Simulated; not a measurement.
A trial structure of BaHgI4 was built thus: random cell by space group and Wyckoff sites (P4mm, No. 99). Lengths were set from tabulated atomic sizes, so they are only a guess.

```
Ba Hg I
1.0
     5.32493    0.00000    0.00000
     0.00000    5.32493    0.00000
     0.00000    0.00000   10.65714
Ba Hg I
1 1 4
Cartesian
  0.0000 0.0000 4.7638
  0.0000 0.0000 2.5998
  0.0000 2.6625 1.7125
  2.6625 0.0000 1.7125
  0.0000 0.0000 8.1885
  2.6625 2.6625 3.2292
```

Method: DFT PBE, scalar-relativistic, plane waves, PAW. Cutoff 420 eV, Gaussian smearing, Γ-centred meshes. Cell and atoms relax first on a coarse mesh, the cell is then made exact in the group found at 0.06 to 0.08 Å, and last on a converged mesh; the steps can't lower the symmetry of their start. No spin polarisation.

A guess keeps its type if space group and coordination stay and the shape of the cell changes little (axis ratios within about 15 %, angles within 6°); the volume may change.

Question: Will the relaxed cell still be of the starting type?

Answer: It doesn't keep its type. The symmetry stays P4mm (No. 99). The volume per atom shrinks by 2.1 %, from 50.4 to 49.3 Å³. The shortest distance goes from 2.16 Å (Ba–Hg) to 2.72 Å (Hg–I). The ratio c/a of the conventional cell changes by a factor of 0.95. Counting neighbours within 15 % of an atom's shortest distance, the start has Ba 1, Hg 1, I 1/4 and the end Ba 9, Hg 5, I 1/2/8. In detail, at the end Ba is surrounded by 1 I at 3.46 Å, 8 I at 3.77–3.88 Å and 1 Hg at 4.05 Å; Hg has 1 I at 2.72 Å, 4 I at 3.03 Å and 1 Ba at 4.05 Å; around I on a site of symmetry 2mm lie 2 Hg at 3.03 Å, 2 Ba at 3.77 Å, 4 I at 3.80 Å and 2 I at 4.35 Å; 2 more sites not described.

```
Ba Hg I
1.0
     5.37687    0.00000    0.00000
     0.00000    5.37687    0.00000
     0.00000    0.00000   10.23231
Ba Hg I
1 1 4
Direct
  0.00000 0.00000 0.43068
  0.00000 0.00000 0.03491
  0.00000 0.50000 0.17189
  0.50000 0.00000 0.17189
  0.00000 0.00000 0.76872
  0.50000 0.50000 0.50560
```

The zero of energy is the elements' standard structures at the same level; no fitted shifts are applied. The references include crystalline Hg.

Question: At what energy does it end?

Answer: −0.86 eV/atom.

The last run used a 6×6×4 mesh (in the run's order of axes) for its 6-atom cell and Gaussian smearing of 0.10 eV. These runs have no spin–orbit coupling, which can matter for Hg and I. The reference form of I is held partly by dispersion forces, which this level lacks. A structure relaxed within its symmetry needn't be a true minimum. Another cell of the same search, in P1, lies 171 meV/atom lower, so this cell isn't the stable form at this level.

In counts of neighbours, a slash parts the counts of unlike sites.

Timing: 4 of the runs behind this (PBE cell relaxation; inputs of 6 atoms) needed 65 s to 5.4 min of wall time each, on 1 to 4 threads of Arm Neoverse V1. Launch command of the longest: `dft run input.yaml --threads 4 --pin off --max-ram 10240MiB --backend cpu --events-out ev --progress --plain --runs-dir out`. The hosts were shared, so the times are rough. The program was a development build.
